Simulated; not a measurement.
## GeSe: computed properties

Computed with an electronic-structure code, DFT PBE+D3(BJ), scalar-relativistic, plane waves, PAW.

Settings: cutoff 420 eV, Γ-centred mesh 12×12×6 on the computed 4-atom cell, Gaussian smearing of 0.10 eV; no spin polarisation.

The structure is relaxed at this level of theory with its symmetry kept, and needn't be the ground state of this composition.

```cif
data_structure
_symmetry_space_group_name_H-M 'P3m1'
_symmetry_Int_Tables_number 156
_cell_length_a 3.7206
_cell_length_b 3.7206
_cell_length_c 8.3500
_cell_angle_alpha 90.000
_cell_angle_beta 90.000
_cell_angle_gamma 120.000
_cell_volume 100.10
loop_
_atom_site_label
_atom_site_type_symbol
_atom_site_symmetry_multiplicity
_atom_site_Wyckoff_symbol
_atom_site_fract_x
_atom_site_fract_y
_atom_site_fract_z
_atom_site_occupancy
Ge1 Ge 1 a 0.00000 0.00000 0.98062 1
Ge2 Ge 1 c 0.66667 0.33333 0.67256 1
Se1 Se 1 c 0.66667 0.33333 0.15017 1
Se2 Se 1 b 0.33333 0.66667 0.50346 1
```

```json
{"Space group": "P3m1 (No. 156)", "Volume per atom": "168.9 bohr³", "Kohn–Sham band gap": "none (metal)", "Density of states at the Fermi level": "0.3 states/eV per cell", "Orbital (Löwdin) character within 0.5 eV of the Fermi level": "Se 4p 42 %, Ge 4p 37 %, Ge 4s 14 %", "Bader charge by site (e)": "Ge (1 in the cell) 0.53, Ge (1 in the cell) 0.54, Se (1 in the cell) -0.52, Se (1 in the cell) -0.55"}
```

An atom lies near a switch of its D3 coefficient C6 between reference coordination numbers, so the dispersion energy changes steeply there and can make or shift the minimum.

The cell was found from a structure generator's guess, not taken from experiment. Löwdin shares on free-atom orbitals overweight diffuse shells.

Wall-clock times with 4 atoms in the input, where recorded: PBE+D3(BJ) cell relaxation, 1.7 min; PBE+D3(BJ) single point, 3.9 min. They ran on one thread of Intel Xeon at 2.5 GHz (Skylake/Cascade Lake). Launch command: `dft run input.yaml --threads 1 --pin off --max-ram 2560MiB --backend cpu --events-out ev --progress --plain --runs-dir out`. Each time covers all that its run computed. The hosts were shared with other jobs. The program was a development build.
